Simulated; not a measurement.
Recipe of this trial structure of SnS5: random cell by space group and Wyckoff sites (P6/mmm, No. 191). The dimensions are guesses.

Space group P6/mmm (No. 191). a = 4.178 Å, b = 4.178 Å, c = 11.065 Å, α = 90.00°, β = 90.00°, γ = 120.00°
```
atom  site  symmetry       x       y       z
  Sn    1b     6/mmm  0.0000  0.0000  0.5000
   S    4h       3m. 0.3333  0.6667  0.8271
   S    1a     6/mmm  0.0000  0.0000  0.0000
```

These are results of DFT PBE, scalar-relativistic, plane waves, PAW, not measurements. Cutoff 420 eV, Gaussian smearing, Γ-centred meshes. Cell and atoms relax first on a coarse mesh and then on a finer one. In between, the cell is made exact in the group found at 0.06 Å. In metals the finer mesh still leaves noise of several meV/atom or more. The steps can't lower the symmetry of their start. No spin polarisation.

A guess keeps its type if space group and coordination stay and the shape of the cell changes little (axis ratios within about 15 %, angles within 6°); the volume may change.

Problem. Does this structure survive the relaxation?

Solution. It doesn't keep its type. The symmetry stays P6/mmm (No. 191). The volume per atom shrinks by 32.0 %, from 27.9 to 19.0 Å³. The shortest distance goes from 2.41 Å (S–S) to 2.52 Å (S–S). The ratio c/a of the conventional cell changes by a factor of 0.59. Counting neighbours within 15 % of an atom's shortest distance, the start has S 3/12, Sn 18 and the end S 3/14, Sn 14. In detail, at the end around Sn lie 12 S at 3.10 Å and 2 S at 3.44 Å; around S on a site of symmetry 3m lie 3 S at 2.52 Å, 3 S at 3.01 Å and 3 Sn at 3.10 Å; S on a site of symmetry 6/mmm has 12 S at 3.01 Å and 2 Sn at 3.44 Å (long contacts).

```
CELL_PARAMETERS angstrom
4.37209 0.00000 0.00000
-2.18605 3.78634 0.00000
0.00000 0.00000 6.87507
ATOMIC_POSITIONS crystal
Sn 0.00000 0.00000 0.50000
S 0.33333 0.66667 0.76195
S 0.33333 0.66667 0.23805
S 0.66667 0.33333 0.23805
S 0.66667 0.33333 0.76195
S 0.00000 0.00000 0.00000
```

The last run used a 12×12×6 mesh (in the run's order of axes) for its 6-atom cell and Gaussian smearing of 0.10 eV. Weakly bound directions are ill-defined at this level, which has no dispersion term. Symmetry constrained the relaxation, so the result can be a saddle point. Another cell of SnS5 relaxed alike, in P-6m2, lies 0.31 eV/atom lower, so this cell isn't the stable form at this level.

In counts of neighbours, a slash parts the counts of unlike sites.

Wall-clock times with 6 atoms in the input, where recorded: PBE single point, 2.9 s; PBE cell relaxation (4 runs), 7.1 to 36 s each. They ran on one thread of Intel Xeon 6975P-C (Granite Rapids). Launch command: `dft run input.yaml --threads 1 --pin off --max-ram 2560MiB --backend cpu --events-out ev --progress --plain --runs-dir out`. This isn't a like-for-like benchmark. The hosts were shared, and the program was a development build.
